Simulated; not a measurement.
Input and command of a calculation (plane waves; scalar-relativistic PAW potentials unless the input names others):

```yaml
crystal:
  lattice:
    - [4.3293935171, 0.0, 0.0]
    - [-2.1646967586, 3.7493647688, 0.0]
    - [0.0, 0.0, 10.6159039616]
  atoms:
    - { symbol: Cd, position: [0.0, 0.0, 0.0] }
    - { symbol: Te, position: [0.6666666667, 0.3333333333, 0.1666666667] }
    - { symbol: Cd, position: [0.3333333333, 0.6666666667, 0.3333333333] }
    - { symbol: Te, position: [0.0, 0.0, 0.5] }
    - { symbol: Cd, position: [0.6666666667, 0.3333333333, 0.6666666667] }
    - { symbol: Te, position: [0.3333333333, 0.6666666667, 0.8333333333] }
basis:
  ecutwfc: 420
kpoints:
  mp_grid: { grid: [12, 12, 4] }
hamiltonian:
  xc: pbe
scf:
  occupations: { method: fixed }
  max_iter: 60
output:
  forces: true
  eigenvalues: true
  stress: true
```

```bash
dft run input.yaml --threads 1 --pin off --max-ram 2560MiB --backend cpu --events-out ev --progress --plain --runs-dir out
```

Abridged log:
```
Basis set: ecut = 420 eV, 3401 PW (Γ), exchange–correlation on 60×60×144 points (8 copies of the dense FFT grid, shifted against one another)
Bands: 65, of which v1, the nominal top of the filled ones, is band 54 counted from 1 (53 counted from 0)
Symmetry: 36 space group operations
k-points: 69 of 576
SCF iter   1: F=—  HF=-45704.861933 eV  |F-HF|=—  |Δ(HF+E_count)|=         —  Δρ=7.80e-4  dr2=1.44e-3  ethr=1.77e-3  ⟨swp⟩=4.9  Hψ=13343  notcnv=0  defer=589
SCF iter   2: F=—  HF=-45704.862906 eV  |F-HF|=—  |Δ(HF+E_count)|=   9.73e-4  Δρ=5.01e-4  dr2=6.86e-4  ethr=1.33e-6  ⟨swp⟩=3.6  Hψ=10337  notcnv=0  defer=612
SCF iter   3: F=—  HF=-45704.863305 eV  |F-HF|=—  |Δ(HF+E_count)|=   3.99e-4  Δρ=2.67e-4  dr2=9.63e-5  ethr=6.35e-7  ⟨swp⟩=2.0  Hψ=6164  notcnv=0  defer=614
SCF iter   4: F=—  HF=-45704.863160 eV  |F-HF|=—  |Δ(HF+E_count)|=   1.44e-4  Δρ=1.21e-4  dr2=2.50e-5  ethr=8.92e-8  ⟨swp⟩=3.0  Hψ=8711  notcnv=0  defer=583
SCF iter   5: F=—  HF=-45704.863165 eV  |F-HF|=—  |Δ(HF+E_count)|=   4.44e-6  Δρ=3.35e-5  dr2=1.50e-6  ethr=2.32e-8  ⟨swp⟩=2.0  Hψ=7055  notcnv=0  defer=585
SCF iter   6: F=—  HF=-45704.863166 eV  |F-HF|=—  |Δ(HF+E_count)|=   1.16e-6  Δρ=1.02e-5  dr2=1.35e-7  ethr=1.39e-9  ⟨swp⟩=2.0  Hψ=7675  notcnv=0  defer=586
SCF iter   7: F=-45704.863166 eV  HF=-45704.863166 eV  |F-HF|=2.08e-8  |Δ(HF+E_count)|=   2.25e-7  Δρ=6.56e-6  dr2=6.66e-8  ethr=9.26e-11  ⟨swp⟩=13.2  Hψ=22453  notcnv=0
SCF 1 converged in 7 iterations: F = -45704.863166 eV  dr2 = 6.66e-8
SCF converged after 7 iterations
Free energy (F): -45704.863166 eV
Harris-Foulkes:  -45704.863166 eV  (|F-HF|=2.08e-8)
Internal energy: -45704.863166 eV  (E = F + TS)
E sigma→0 (E₀):  -45704.863166 eV
Fermi energy:    9.998967 eV
--- Forces (eV/Å), atoms counted from 1 ---
  atom   1  Cd     0.00000000     0.00000000     0.00000000
  atom   2  Te     0.00000000     0.00000000     0.00000000
  atom   3  Cd     0.00000000     0.00000000     0.00000000
  atom   4  Te     0.00000000     0.00000000     0.00000000
  atom   5  Cd     0.00000000     0.00000000     0.00000000
  atom   6  Te     0.00000000     0.00000000     0.00000000
--- Stress (GPa, compression-positive) ---
        0.147574       0.000000       0.000000
        0.000000       0.147574       0.000000
        0.000000       0.000000       0.013443
  P = ⅓ Tr σ = 0.1029 GPa (1.029 kbar)
```

Task: Find the fault.

Result: The fault is fixed occupations on a metal: they fill the same number of bands at every k-point, while the true filling differs from point to point (scf.occupations: {"method": "gaussian", "width": 0.1} → {"method": "fixed"}, the first being the value of the sound run). Setting it back cures it. The log, from which this was withheld above, says: «WARN: a fill by count may have filled part of one level: at k-index 23 the highest filled band, 9.204158 eV, and the lowest empty band, 9.204158 eV, stand 7.105e-15 eV apart, within the solve's uncertainty, 3.162e-4 eV. If they are one level, whatever splits it, however little, can move the result. A smearing (`scf.occupations.method` with a `width`) well over the split that the run's distortions make …» The run converged all the same, with an energy at zero smearing 12.27 meV/atom above the reference's, pressure 0.10 GPa, largest force 0.000 eV/Å, no gap on the mesh, so convergence alone doesn't show that an input is right. A reference run on usual settings, whose relaxation ended at this geometry, converged, and the end of its own relaxation has pressure -0.02 GPa, largest force 0.000 eV/Å, no gap on the mesh.

It took 2.1 min on 1 thread of Intel(R) Xeon(R) Processor @ 2.50GHz (Skylake/Cascade Lake) (shared host), peak memory 0.75 GiB.